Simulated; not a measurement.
The calculation used an electronic-structure code, DFT PBE, scalar-relativistic, plane waves, PAW. Settings: cutoff 420 eV, Γ-centred meshes spaced at most about 0.3 Å⁻¹, and about 0.25 Å⁻¹ or finer for metals (2π included), Gaussian smearing. No spin polarisation.

Temperature and zero-point effects are left out.

Two relaxed structures of Mg₃SeO:

A.

```xyz
5
Lattice="4.4365 0.0000 0.0000 0.0000 4.4365 0.0000 0.0000 0.0000 4.4365" Properties=species:S:1:pos:R:3 pbc="T T T"
Mg    0.0000    2.2183    2.2183
Mg    2.2183    0.0000    2.2183
Mg    2.2183    2.2183    0.0000
Se    0.0000    0.0000    0.0000
O     2.2183    2.2183    2.2183
```

B.

```xyz
5
Lattice="2.8471 1.6438 4.1901 -2.8471 1.6438 4.1901 0.0000 -3.2875 4.1901" Properties=species:S:1:pos:R:3 pbc="T T T"
Mg   -0.9475    1.6412    6.2852
Mg    1.8951    0.0000    6.2852
Mg   -0.9475   -1.6412    6.2852
Se    0.0000    0.0000    0.0000
O     0.0000    0.0000    6.2852
```

Problem. Which would you expect to be lower, and how large is the difference?

Solution. B is lower, by 34 meV/atom. A has the antiperovskite type, space group Pm-3m (No. 221), 17.5 Å³/atom and no gap on its mesh; B has space group R32 (No. 155), 23.5 Å³/atom and no gap. Counting O or Se atoms around Mg (for each partner element, those within 1.25 times its shortest distance or 1.15 times the sum of covalent radii, where it is the nearest in units of that sum or under 1.3; a plus sign parts groups by distance over the sum of covalent radii), A has Mg 6 and B has Mg 1+2. The lower one is the more open, so pressure narrows the difference. In A, around Mg lie 2 O at 2.22 Å, 4 Se at 3.14 Å and 8 Mg at 3.14 Å; Se is surrounded by 12 Mg at 3.14 Å; around O lie 6 Mg at 2.22 Å. In B, around Mg lie 1 O at 1.90 Å and 2 Se at 2.83 Å; around Se lie 6 Mg at 2.83 Å; O has 3 Mg at 1.90 Å. Both come from invented guesses. The lowest form computed isn't among them: it has space group P4mm (No. 99), 23.4 Å³/atom and lies 79 meV/atom below the best shown.

Cells relaxed within their symmetry can be saddle points. Some candidate types were left out of the draw beforehand, so a known form may be missing.
